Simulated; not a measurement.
Structures of Li₄POs₂: which is lowest?

Plane-wave DFT with scalar-relativistic PAW potentials, cutoff 420 eV, Γ-centred meshes chosen by cell and gap, Gaussian smearing with energies taken to zero width. Every cell was relaxed (cell and atoms) in a run of its own, within the symmetry of its start. Functional: PBE.

Relaxed structures (starts from databases or built by putting these elements on another compound's sites):
A. I4/mmm, 7 atoms in the computed cell, a = 6.519 Å, c = 4.780 Å; sites (symmetry × multiplicity) Li m.2m × 8, P 4/mmm × 2, Os -4m2 × 4; start: built
B. P-42m, 7 atoms in the computed cell, a = 3.574 Å, c = 8.588 Å; sites (symmetry × multiplicity) Li ..m × 4, P -42m × 1, Os 222. × 2; start: built

Question: Rank them by energy. Could pressure change the order?

Answer:
```tsv
structure	group	E − E(lowest) (meV/atom)	V (Å³/atom)	gap on mesh (eV)
B	P-42m	0.0	15.67	0.00
A	I4/mmm	132	14.51	0.00
```

B is lowest, 132 meV/atom under A. A is denser by 1.16 Å³/atom, so pressure favours it: ΔE/ΔV, with ΔE in eV and 1 eV/Å³ = 160.2 GPa, gives about 18 GPa for equal enthalpy if both cells were rigid; at such pressures compression changes ΔV much, so this is a scale only. Other structures may lie lower than all of these, and vibrations aren't counted.

Spin-orbit coupling is left out, which matters for the bands of heavy elements.

Of two timed runs behind this (PBE cell relaxation; inputs of 7 atoms), the shorter needed 90 s of wall time and the longer 1.7 min, on one thread of Arm Neoverse V1 or Arm Neoverse V2. Launch command: `dft run input.yaml --threads 1 --pin off --max-ram 2560MiB --backend cpu --events-out ev --progress --plain --runs-dir out`. The hosts were shared, so the times are rough. The program was a development build.
